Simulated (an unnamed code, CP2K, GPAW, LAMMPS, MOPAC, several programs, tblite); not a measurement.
## Many methods on one cell: Na2IBr (ordering on rocksalt)

An ordered 4-atom cell of Na2IBr on the rocksalt lattice (R-3m), relaxed with r2SCAN in the unnamed code, was computed with several methods. Space group R-3m (No. 166), trigonal; a = 4.392 Å, c = 21.491 Å in the conventional setting, 29.92 Å³ an atom. Br has 6 Na at 3.03 Å; I has 6 Na at 3.18 Å; Na has 3 Br at 3.03 Å and 3 I at 3.18 Å. All values are calculated for a non-magnetic cell, which may be hypothetical.

```
Br I Na
1.0
     2.19624    1.26800    7.16364
    -2.19624    1.26800    7.16364
     0.00000   -2.53600    7.16364
Br I Na
1 1 2
Direct
  0.00000 0.00000 0.00000
  0.50000 0.50000 0.50000
  0.25626 0.25626 0.25626
  0.74374 0.74374 0.74374
```

Gaps and times are for a single point on this cell; volume and bulk modulus come from each method's own relaxation or energy curve at fixed shape, which is too stiff where a cell has free coordinates or axes. Times are rough, from shared hosts (Arm Neoverse V2), and each method has its own mesh and cell size. A double dagger marks a value from a curve with shape and coordinates held. PM6 (MOPAC), PM7 (MOPAC), GFN1-xTB (tblite), GFN2-xTB (tblite) treat a cluster of cells at its zone centre, which samples few k points: where these miss a band edge, the gap comes out too large for that reason alone. Gaps from k meshes are read at a limited set of points (mesh, symmetry points, PBE's band edges), so each method's own least gap may be somewhat smaller. Force fields have no electrons; where one was fitted to this phase, its volume and modulus reflect the fit. xTB and the PM methods were fitted mostly to molecules, and can miss a solid's gap by electronvolts. Minimal bases can be far off for gaps. GLLB-SC's gap includes the derivative discontinuity. d marks a direct gap, i an indirect one (no mark: not told apart), a dash a value that wasn't computed or didn't pass its checks.

| method | kind | gap (eV) | own volume (Å³/atom) | bulk modulus (GPa) | atoms computed | processor time |
| --- | --- | --- | --- | --- | --- | --- |
| ffield.eim (LAMMPS) | force field | – | – | – | 4 | |
| light PBE (260 eV, its own mesh) | light plane-wave | 3.33 d | – | – | 4 | 1.5 s |
| GFN1-xTB (tblite) | tight binding | 1.81 | 30.34‡ | 21‡ | 108 | |
| GFN2-xTB (tblite) | tight binding | 7.00 | – | – | 108 | |
| PM7 (MOPAC) | semi-empirical | 13.82 | 28.77‡ | 59‡ | 108 | |
| PM6 (MOPAC) | semi-empirical | 7.18 | – | – | 108 | |
| PBE/single zeta (GPAW) | small basis | 3.25 d | – | – | 4 | |
| r2SCAN | semilocal | 4.05 d | 29.92 | 19‡ | 4 | 22 s |
| PBE | semilocal | 3.33 d | 31.03 | 17‡ | 4 | 27 s |
| PBE/SZV (CP2K) | small basis | 3.01 d | – | – | 4 | |
| PBE/DZVP (CP2K) | small basis | 3.30 d | – | – | 4 | |
| GLLB-SC (GPAW) | model potential | 6.36 | – | – | 4 | |

Against r2SCAN (4.05 eV) the nearest gap at the points sampled is that of PBE (-0.72 eV) and the farthest that of PM7 (MOPAC) (+9.77 eV). r2SCAN is only a yardstick of convenience: semilocal gaps usually lie below measured ones, which GLLB-SC and hybrids aim to mend.

Volumes against r2SCAN's: PBE +3.7 %.

No spin-orbit coupling is included; it can move band edges with weight on the heavy atoms by tenths of an eV.
